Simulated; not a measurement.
**EuMg2Sb2, single run**

input.yaml:

```yaml
crystal:
  lattice:
    - [4.672478, -0.002778, 0.004798]
    - [-2.338645, 4.048093, -0.003937]
    - [0.007894, -0.002922, 7.697016]
  atoms:
    - { symbol: Mg, position: [0.297246, 0.639785, 0.612026] }
    - { symbol: Mg, position: [0.706391, 0.344749, 0.362999] }
    - { symbol: Sb, position: [0.659012, 0.350824, 0.786942] }
    - { symbol: Sb, position: [0.334673, 0.678308, 0.269598] }
    - { symbol: Eu, position: [0.950202, 0.981911, 0.998338], spin: 6.9 }
kpoints:
  mp_grid: { grid: [5, 5, 3], shift: [0.5, 0.5, 0.5] }
magnetization:
  spin_polarized: true
scf:
  occupations: { method: fermi_dirac, width: 0.0152 }
hamiltonian:
  pseudopotentials: { kind: paw }
  xc: revpbe
  hubbard:
    projectors: all-electron-ortho-atomic
    sites: [{ species: Eu, l: f, u_eff: 3.79 }]
basis:
  ecutwfc: 420
output:
  forces: true
  stress: true
  eigenvalues: true
```

Run with:

```bash
dft run input.yaml --threads 1 --pin off --max-ram 2560MiB --backend cpu --events-out ev --progress --plain --runs-dir out
```

Origin of the cell: a strained cell with displaced atoms, so it need not be a known compound.

Output (shortened):

```
SCF iter   1: F=—  HF=-25608.822886 eV  Δρ=3.72e-2  dr2=3.12e0  dr2_m=5.55e-1  M=7.000 μB ∫|m|=7.121 μB  defer=20
SCF iter   2: F=—  HF=-25622.135559 eV  Δρ=2.96e-1  dr2=1.29e2  dr2_m=3.04e1  M=3.495 μB ∫|m|=3.536 μB  recentre
SCF iter   3: F=—  HF=-25608.823242 eV  Δρ=3.62e-2  dr2=2.90e0  dr2_m=5.09e-1  M=7.000 μB ∫|m|=7.125 μB
SCF iter   4: F=—  HF=-25608.855607 eV  Δρ=3.41e-2  dr2=2.54e0  dr2_m=4.40e-1  M=7.000 μB ∫|m|=7.126 μB
SCF iter   5: F=—  HF=-25608.959963 eV  Δρ=2.99e-2  dr2=1.94e0  dr2_m=3.32e-1  M=7.000 μB ∫|m|=7.133 μB
SCF iter   6: F=—  HF=-25609.300523 eV  Δρ=1.92e-2  dr2=7.77e-1  dr2_m=1.23e-1  M=7.000 μB ∫|m|=7.147 μB
SCF iter   7: F=—  HF=-25609.786712 eV  Δρ=1.07e-2  dr2=2.56e-1  dr2_m=3.61e-2  M=7.000 μB ∫|m|=7.173 μB
SCF iter   8: F=—  HF=-25610.198615 eV  Δρ=1.20e-2  dr2=2.57e-1  dr2_m=4.51e-2  M=7.000 μB ∫|m|=7.226 μB
SCF iter   9: F=—  HF=-25610.184829 eV  Δρ=1.08e-2  dr2=2.03e-1  dr2_m=3.83e-2  M=7.000 μB ∫|m|=7.223 μB
SCF iter  10: F=—  HF=-25610.220157 eV  Δρ=1.95e-3  dr2=1.22e-2  dr2_m=1.31e-3  M=7.000 μB ∫|m|=7.211 μB  defer=3
SCF iter  11: F=—  HF=-25610.230023 eV  Δρ=4.93e-4  dr2=2.95e-3  dr2_m=1.47e-5  M=7.000 μB ∫|m|=7.211 μB  defer=5
SCF iter  12: F=—  HF=-25610.230482 eV  Δρ=2.20e-4  dr2=3.75e-4  dr2_m=1.05e-5  M=7.000 μB ∫|m|=7.209 μB  defer=1
SCF iter  13: F=—  HF=-25610.230560 eV  Δρ=1.55e-4  dr2=1.52e-4  dr2_m=7.86e-6  M=7.000 μB ∫|m|=7.208 μB
SCF iter   1: F=—  HF=-25610.230563 eV  Δρ=1.26e-4  dr2=1.36e-4  dr2_m=4.99e-6  M=7.000 μB ∫|m|=7.208 μB
SCF iter   2: F=—  HF=-25610.230760 eV  Δρ=3.36e-4  dr2=7.58e-4  dr2_m=2.58e-5  M=7.000 μB ∫|m|=7.207 μB  defer=3
SCF iter   3: F=—  HF=-25610.230593 eV  Δρ=1.06e-4  dr2=2.48e-4  dr2_m=1.32e-6  M=7.000 μB ∫|m|=7.207 μB  defer=1
SCF iter   4: F=—  HF=-25610.230537 eV  Δρ=2.79e-5  dr2=4.44e-5  dr2_m=3.54e-8  M=7.000 μB ∫|m|=7.208 μB
SCF iter   5: F=—  HF=-25610.230525 eV  Δρ=2.00e-5  dr2=3.29e-6  dr2_m=7.48e-8  M=7.000 μB ∫|m|=7.208 μB
SCF iter   6: F=—  HF=-25610.230524 eV  Δρ=4.35e-6  dr2=1.50e-7  dr2_m=2.22e-9  M=7.000 μB ∫|m|=7.208 μB  defer=1
SCF iter   7: F=-25610.230524 eV  HF=-25610.230524 eV  Δρ=1.14e-6  dr2=1.21e-8  dr2_m=1.16e-10  M=7.000 μB ∫|m|=7.208 μB
SCF 1 converged in 7 iterations: F = -25610.230524 eV  dr2 = 1.21e-8
SCF converged after 20 iterations (13 of them in the search for the orbital order of the open f shells)
Magnetization: 7.0000 μB (37.0000 up, 30.0000 down)
Absolute magnetization: 7.2097 μB (∫|ρ↑−ρ↓|, with the PAW one-centre terms)
Spin contamination: 0.0135 ħ² per cell (⟨S²⟩ above its minimum at these occupations)
Per-site moments (μB) at R_I (Å): [(-0.007136, 1.089653), (-0.002857, 1.089571), (-0.027554, 1.201621), (-0.017437, 1.089571), (6.871892, 1.249548)]
Free energy (F): -25610.230524 eV
Harris-Foulkes:  -25610.230524 eV  (|F-HF|=8.37e-10)
Internal energy: -25610.230524 eV  (E = F + TS)
E sigma→0 (E₀):  -25610.230524 eV
Fermi energy:    8.445926 eV
--- Per-component energies (eV) ---
  E_band       = -1090.812160
  E_kinetic    = 919.393020
  E_local      = -8852.761604  (includes V_loc(G=0)·N_el)
  E_nonlocal   = 1395.448557
  E_hartree    = 3603.607609
  E_xc         = -513.474468
  E_vxc        = -471.035707  (∫ρ·V_xc dr)
  E_hubbard    = 0.085030  (on-site DFT+U / exact-exchange correction)
  E_vhub       = -13.057803  (the Hubbard potential's part of the band-sum identity)
  E_paw        = -16153.889896  (= ΣΔE_a)
  E_vpaw       = -1276.013372  (= ΣTr[D̂ρ^β])
  E_aug_tail   = -0.000011  (compensation charges beyond the density's cutoff)
  E_ewald      = -6008.497006
  E_core_change = -0.141753  (= ΣΔE_core)
  E_smearing   = -0.000000  (= −TS)
  Σ components = -25610.230524   (vs F -25610.230524, Δ=0.00e0)
--- Forces (eV/Å), atoms counted from 1 ---
  atom   1  Mg     0.257653     0.338157     1.682282
  atom   2  Mg    -1.131012    -0.283792     0.544309
  atom   3  Sb    -0.233612    -0.683540    -1.449999
  atom   4  Sb     0.649201     0.085278    -1.111874
  atom   5  Eu     0.457778     0.543899     0.335282
  max |Σ_I F_I| component: 7.14e-6 eV/Å
--- Stress (GPa, compression-positive) ---
        3.499793       1.087774      -0.365756
        1.087774       3.914923       0.278158
       -0.365756       0.278158       3.943667
  P = ⅓ Tr σ = 3.7861 GPa (37.861 kbar)
Occupation matrices written to <dir>
```

Caveats: forces of this functional can be a tenth off on datasets made under PBE; no spin-orbit coupling, though heavy elements are present; one start, so the magnetic state may not be the lowest.

Time: 89 s of wall time on 1 CPU thread(s) of a shared host, from the program's own first density.
